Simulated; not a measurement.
**Te2W under strain: Quadrupolar parameters**

The cell is an entry of the Crystallography Open Database (COD), relaxed with PBE at fixed cell and then changed (z compressed by 1 %, ions relaxed).

```cif
data_structure
_symmetry_space_group_name_H-M 'P 1'
_symmetry_Int_Tables_number 1
_cell_length_a 3.4960
_cell_length_b 6.2820
_cell_length_c 13.9293
_cell_angle_alpha 90.000
_cell_angle_beta 90.000
_cell_angle_gamma 90.000
_cell_volume 305.91
loop_
_atom_site_label
_atom_site_type_symbol
_atom_site_fract_x
_atom_site_fract_y
_atom_site_fract_z
_atom_site_occupancy
Te1 Te 0.50000 0.70323 0.90317 1
Te2 Te 0.00000 0.29677 0.40317 1
Te3 Te 0.00000 0.64650 0.65800 1
Te4 Te 0.50000 0.35350 0.15800 1
Te5 Te 0.50000 0.15027 0.61145 1
Te6 Te 0.00000 0.84973 0.11145 1
Te7 Te 0.00000 0.19744 0.85681 1
Te8 Te 0.50000 0.80256 0.35681 1
W9 W 0.00000 0.45390 0.01532 1
W10 W 0.50000 0.54610 0.51532 1
W11 W 0.50000 0.09893 0.99946 1
W12 W 0.00000 0.90107 0.49946 1
```

Sites (sets of like atoms) are named by element and the number of their first atom in this list.

Level of theory: DFT, PBE, plane waves and PAW, scalar-relativistic, 420 eV cutoff, Γ-centred 12×7×3 k-points, Fermi–Dirac smearing 0.05 eV.

V_zz is the principal component of the electric field gradient with the largest magnitude, η = (V_xx − V_yy)/V_zz and C_Q = eQV_zz/h.

Question: Which values are expected at the nuclei?

Answer: 

```csv
site,atoms (order as listed),first shell,V_zz (10²¹ V/m²),η,C_Q (MHz)
Te1,"1, 2",3 W at 2.82 Å,-20.5,0.97,–
Te3,"3, 4",3 W at 2.72–2.73 Å,10.75,0.97,–
Te5,"5, 6",3 W at 2.82 Å,-20.8,0.96,–
Te7,"7, 8",3 W at 2.72–2.73 Å,11.10,0.79,–
W9,"9, 10","6 Te at 2.72–2.82 Å, 2 W at 2.84 Å",-16.23,0.74,–
W11,"11, 12","6 Te at 2.72–2.82 Å, 2 W at 2.84 Å",-16.68,0.74,–
```

Te, W have no stable isotope with a ground-state quadrupole moment in the table, so no C_Q is given.

The run finds no gap above 0.1 eV (a metal, or nearly one), so the gradients can move by 10 % or more with the k-mesh. Without spin–orbit coupling the gradients at and beside Te and W can be off by some per cent, at some sites by more. Where η is near 1 the sign of V_zz means little.

The run behind this (12 atoms in its input) needed 1.9 min on 4 threads of Intel Xeon Platinum 8375C (Ice Lake), with a peak memory of 2.2 GiB. Launch command: `dft run input.yaml --threads 4 --pin off --max-ram 8192MiB --backend cpu --events-out ev --progress --plain --runs-dir out`. The host was shared, so the time is rough. The program was a development build.
